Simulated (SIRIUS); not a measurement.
Runs of SIRIUS 7.10.0 on CuO. Symmetry: F-43m, No. 216, cubic system. Conventional cell: a = 4.655 Å, b = 4.655 Å, c = 4.655 Å, α = 90.00°, β = 90.00°, γ = 90.00°. Around Cu (site symmetry -43m) lie 4 O at 2.02 Å. O (site symmetry -43m) has 4 Cu at 2.02 Å as nearest neighbours. Measurements of this composition are mostly on another form, of space group No. 15.

```csv
level,gap on the mesh (eV),pressure (GPa),relaxed volume (Å³/atom)
RPBE,none,0.0,11.99
RPBE+D4,none,0.0,(a)
RPBE+D3(BJ),none,-0.1,10.53
RPBE+D3,none,-0.1,11.70
```

Alike in all rows: task relaxation of cell and atoms; potentials or basis PseudoDojo 0.4.1 PBE standard (scalar relativistic); no spin polarisation; cell relaxed; k mesh 5 × 5 × 5; cutoff (eV) 1254; smearing fermi-dirac 0.05 eV; the mesh is coarse, so values aren't converged.

Question: Estimate the missing entries.

Answer: (a) 11.29.

Caveats: all runs use coarse meshes; the potentials were made for another functional, which shifts forces and pressure; an odd number of electrons without spin polarisation forces a metal; a magnetic or distorted state may lie lower; the run has no spin polarisation; semilocal functionals often make such compounds metallic where correlation or magnetic order opens a gap, which also shifts bond lengths; pairwise dispersion overbinds metals, which lowers pressure and volume (some runs); the volume moved by over 15 % (some runs).

A gap of «none» marks a metal or a gap under the smearing width.

Runs at the PBE level aren't shown here.

Wall-clock times with 2 atoms in the input: RPBE+D3 cell relaxation, 64 s; RPBE cell relaxation, 64 s; RPBE+D3(BJ) cell relaxation, 75 s; RPBE+D4 cell relaxation, 2 min. They ran on one thread of Arm Neoverse V1. This isn't a like-for-like benchmark. The hosts were shared with other jobs.
